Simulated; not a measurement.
## What settings do to one calculation: H started in the widest void in β-Ga2O3, 21 atoms, charge −1

unnamed code (PAW, plane waves), atoms fixed. The base input:

```yaml
crystal:
  lattice:
    - [12.277475, 0.000000, 0.000875]
    - [0.000000, 3.047256, 0.000000]
    - [-1.378590, 0.000000, 5.644573]
  atoms:
    - { symbol: Ga, position: [0.410793, 0.503349, 0.199558] }
    - { symbol: Ga, position: [0.158718, 0.508428, 0.312149] }
    - { symbol: Ga, position: [0.088845, 0.996556, 0.797117] }
    - { symbol: Ga, position: [0.909644, 0.989998, 0.208074] }
    - { symbol: Ga, position: [0.658478, 0.001036, 0.318752] }
    - { symbol: Ga, position: [0.343856, 0.994446, 0.690290] }
    - { symbol: Ga, position: [0.593244, 0.497328, 0.791292] }
    - { symbol: Ga, position: [0.840255, 0.505506, 0.687487] }
    - { symbol: O, position: [0.333663, 0.511243, 0.889177] }
    - { symbol: O, position: [0.327470, 0.490261, 0.435061] }
    - { symbol: O, position: [0.004046, 0.495237, 0.743776] }
    - { symbol: O, position: [0.165696, 0.991598, 0.108333] }
    - { symbol: O, position: [0.834405, 0.993573, 0.890010] }
    - { symbol: O, position: [0.173729, 0.993177, 0.562454] }
    - { symbol: O, position: [0.828650, 0.990477, 0.438704] }
    - { symbol: O, position: [0.499291, 0.997475, 0.258025] }
    - { symbol: O, position: [0.503643, 0.004136, 0.744513] }
    - { symbol: O, position: [0.663548, 0.508572, 0.110765] }
    - { symbol: O, position: [0.675795, 0.492284, 0.562525] }
    - { symbol: O, position: [0.994085, 0.501162, 0.256318] }
    - { symbol: H, position: [0.334788, 0.831691, 0.320194] }
kpoints:
  mp_grid: { grid: [2, 2, 2], shift: [0.5, 0.5, 0.5] }
hamiltonian:
  xc: pbesol
total_charge: -1
scf:
  occupations: { method: fermi_dirac, width: 0.01 }
output:
  forces: true
  eigenvalues: true
  populations: true
  charged_corrections: { epsilon: 10.2 }
```

Command:

```sh
dft run in.yaml --threads 8 --pin off --max-ram 13300MiB --runs-dir r --events-out ev --progress --plain
```

It converged in 12 iterations and 4 s of wall time on 8 threads of a Neoverse-V1 processor, on a host shared with other runs; peak host memory 0.75 GiB; largest force component 3.32 eV/Å. The cutoff was the default, 420 eV. The base isn't a converged reference: it has few k points, and its atoms are unrelaxed. Each run below changes the keys shown and caps the iterations.

```
run                                                                      changed     ending  iterations  free energy less the base (meV per atom)  rms change of forces (eV/Å)  change of pressure (GPa)  wall time (s, shared host)
  1  accuracy low (cutoff and grids as in the base), max_iter 80, total_charge 0  converged          19                                other zero                        0.793                         –                     3.7 CPU
  2                                                   accuracy high, max_iter 50  converged          14                                       0.0                        0.000                         –                     5.2 CPU
  3                                    xc_grid 3 (2 is the default), max_iter 80  converged          12                                       0.0                        0.000                         –                     4.1 CPU
  4                              dr2_threshold 0.01, ecutwfc 120 eV, max_iter 50  converged           7                                   53414.7                        3.113                         –                     1.3 CPU
  5                               width 1.0 eV, dr2_threshold 1e-09, max_iter 90  converged          12                                    -175.0                        0.839                         –                     3.8 CPU
  6                                                 ecutrho_ratio 1, max_iter 80  converged          15                                    -857.9                        0.599                         –                     3.9 CPU
```

«Other zero»: another functional, charge or dispersion term moves the zero of energy, so the difference says nothing of accuracy.

**Question.** Which changes leave the result alone, and which of the same physical model moves the forces most?

**Answer.** The forces move by under 0.002 eV/Å in runs 2, 3. Run 4 (dr2_threshold 0.01, ecutwfc 120 eV, max_iter 50) moves them most among the runs with the same functional, charge and dispersion term, by 3.113 eV/Å.
